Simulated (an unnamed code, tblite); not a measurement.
# LiBr with GFN2-xTB from a Python script

These are simulated results from tblite 0.8.0, not measurements. The cell was built from a prototype and was relaxed with r2SCAN in plane waves (unnamed code). Not every such cell is a known phase. All runs are without spin polarisation.

The symmetry is P6_3mc (No. 186, hexagonal); a = 4.158 Å, c = 6.687 Å in the conventional setting, 25.03 Å³ an atom. Li is surrounded by 4 Br at 2.53–2.54 Å; Br is surrounded by 4 Li at 2.53–2.54 Å.

tblite solves periodic systems at the zone centre alone, so the script builds a cluster of 3×3×2 conventional cells (72 atoms), which folds in a coarse mesh of k points.

run.py reads:

```python
import json
from ase import Atoms
from ase.build import make_supercell
from ase.units import Bohr, GPa, Hartree
from tblite.interface import Calculator

atoms = Atoms(['Li', 'Li', 'Br', 'Br'],
              cell=[[4.157748, 0.0, 0.0], [-2.078874, 3.600715, -0.0], [0.0, -0.0, 6.686673]],
              scaled_positions=[[0.333333, 0.666667, -0.002269], [0.666667, 0.333333, 0.497731], [0.333333, 0.666667, 0.377269], [0.666667, 0.333333, 0.877269]],
              pbc=True)
cluster = make_supercell(atoms, [[3, 0, 0], [0, 3, 0], [0, 0, 2]])
calc = Calculator('GFN2-xTB', cluster.numbers, cluster.positions / Bohr, lattice=cluster.cell[:] / Bohr, periodic=cluster.pbc)
calc.set('temperature', 0.02 / Hartree)
calc.set('max-iter', 150)
res = calc.singlepoint()
levels = res.get('orbital-energies') * Hartree
nv = round(res.get('orbital-occupations').sum() / 2)
cells = len(cluster) // len(atoms)
out = {'energy_per_cell': res.get('energy') * Hartree / cells, 'homo': levels[nv - 1], 'lumo': levels[nv],
       'stress': (-res.get('virial') * Hartree / cluster.get_volume() / GPa).tolist(), 'charges': res.get('charges')[:len(atoms)].tolist(), 'electrons': 2 * nv / cells}
json.dump(out, open('results.json', 'w'))
for key, value in out.items():
    print(key, value)
```

Command: `python run.py`.

Output:

```
------------------------------------------------------------
  cycle        total energy    energy error   density error
------------------------------------------------------------
      1     -159.4211877148  -1.5979956E+02   2.9972684E-01
      2     -160.8457644358  -1.4245767E+00   1.3328766E-01
      3     -161.3432788901  -4.9751445E-01   5.6604910E-02
      4     -161.2000416900   1.4323720E-01   8.4019439E-02
      5     -161.3426404853  -1.4259880E-01   3.0399717E-02
      6     -161.3440078700  -1.3673848E-03   2.9210171E-02
      7     -161.3199405192   2.4067351E-02   4.3261394E-02
      8     -161.3615344337  -4.1593915E-02   2.6770739E-03
      9     -161.3617349738  -2.0054010E-04   3.7375333E-04
     10     -161.3617145715   2.0402303E-05   8.8538064E-04
     11     -161.3617152218  -6.5031429E-07   9.4803022E-04
     12     -161.3617358015  -2.0579698E-05   2.5032144E-05
     13     -161.3617357944   7.0790520E-09   2.8077239E-05
     14     -161.3617358136  -1.9210347E-08   6.5969216E-07
------------------------------------------------------------

energy_per_cell -243.9375823770515
homo -12.674565352442015
lumo -3.416615769756531
stress [[2.983691586732794, -0.0006371558687430558, -5.792085440381835e-06], [-0.0006371558687431451, 2.9829603864966914, 3.344062406737421e-06], [-5.792085440326954e-06, 3.344062406786664e-06, 2.990051233469329]]
charges [0.43112508514537207, 0.4311271977917517, -0.4311218301806279, -0.43112216767915873]
electrons 16.0
```

The cycle table is in hartree for the whole cluster, and the lines after it are in eV (the energy for one cell). The printed stress is in GPa and positive in compression, and the pressure is its mean diagonal.

GFN2-xTB gives a gap of 9.26 eV. On the same cell, plane-wave PBE (unnamed code, 12×12×4 k points and the special points) gives a gap of 4.97 eV and r2SCAN a gap of 5.64 eV; on shared hosts these took about 9.5 and 20 core-seconds on the 4-atom cell. Semilocal gaps usually lie below measured ones. xTB was fitted to molecules, so gaps, charges and pressures of solids can be far off, and the gap also depends on the size of the cluster.

The same script was run on cells scaled at fixed shape and fractional coordinates:

```tsv
volume (Å³/atom)	energy (meV/atom)	pressure (GPa, positive in compression)	gap (eV)
22.02	106.7	9.00	9.49
23.52	39.5	5.52	9.40
25.03	0.0	2.99	9.26
26.53	-19.0	1.16	9.07
28.03	-24.2	0.15	8.82
```

A Birch-Murnaghan fit puts the minimum at 27.94 Å³/atom, 11.7 % above the given cell, with a bulk modulus of 20.4 GPa at fixed shape.

xTB was fitted mostly to molecules, and a small cluster samples few k points, so gaps, pressures and kinks along a curve can be far from a solid's.

Spin-orbit coupling is left out.
